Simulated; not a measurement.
Level of theory: DFT PBE, scalar-relativistic, plane waves, PAW. All cells share a 420 eV cutoff and Γ-centred k meshes spaced at most about 0.3 Å⁻¹ (about 0.25 or finer for metals, 2π included). No spin polarisation.

Temperature and zero-point effects are left out.

Two forms of SiSn7 were relaxed alike.

A.

```
CELL_PARAMETERS angstrom
6.50625 0.00000 0.00000
0.00000 6.50625 0.00000
0.00000 0.00000 6.50625
ATOMIC_POSITIONS crystal
Si 0.00000 0.00000 0.00000
Sn 0.23858 0.23858 0.23858
Sn 0.00000 0.50000 0.50000
Sn 0.50000 0.50000 0.00000
Sn 0.50000 0.00000 0.50000
Sn 0.76143 0.23858 0.76143
Sn 0.76143 0.76143 0.23858
Sn 0.23858 0.76143 0.76143
```

B.

```
CELL_PARAMETERS angstrom
6.41979 0.00000 0.00000
-3.20989 5.55970 0.00000
0.00000 0.00000 6.03666
ATOMIC_POSITIONS crystal
Si 0.00000 0.00000 0.00000
Sn 0.50000 0.00000 0.50000
Sn 0.00000 0.50000 0.50000
Sn 0.50000 0.50000 0.50000
Sn 0.00000 0.00000 0.50000
Sn 0.50000 0.00000 0.00000
Sn 0.00000 0.50000 0.00000
Sn 0.50000 0.50000 0.00000
```

**Question.** Which is lower in energy, and by how much?

**Answer.** A is lower, by 96 meV/atom. A has Si and Sn ordered on diamond sites, space group P-43m (No. 215), 34.4 Å³/atom and no gap on its mesh; B has space group P6/mmm (No. 191), 26.9 Å³/atom and no gap. Counting Sn atoms around Si (those within 1.25 times the shortest such distance or 1.15 times the sum of covalent radii, 1.27 where that leaves under three; the shortest distance is added where it exceeds 1.18 times the sum of covalent radii), A has Si 4 and B has Si 8 from 3.0 Å. The lower one is the more open, so pressure narrows the difference. Even the lower one lies +0.06 eV/atom against the reference forms of the elements (uncorrected), so neither is stable at this level. Both come from invented guesses.

The zero gap of P-43m may come from the functional, which often closes small gaps. Cells relaxed within their symmetry can be saddle points.
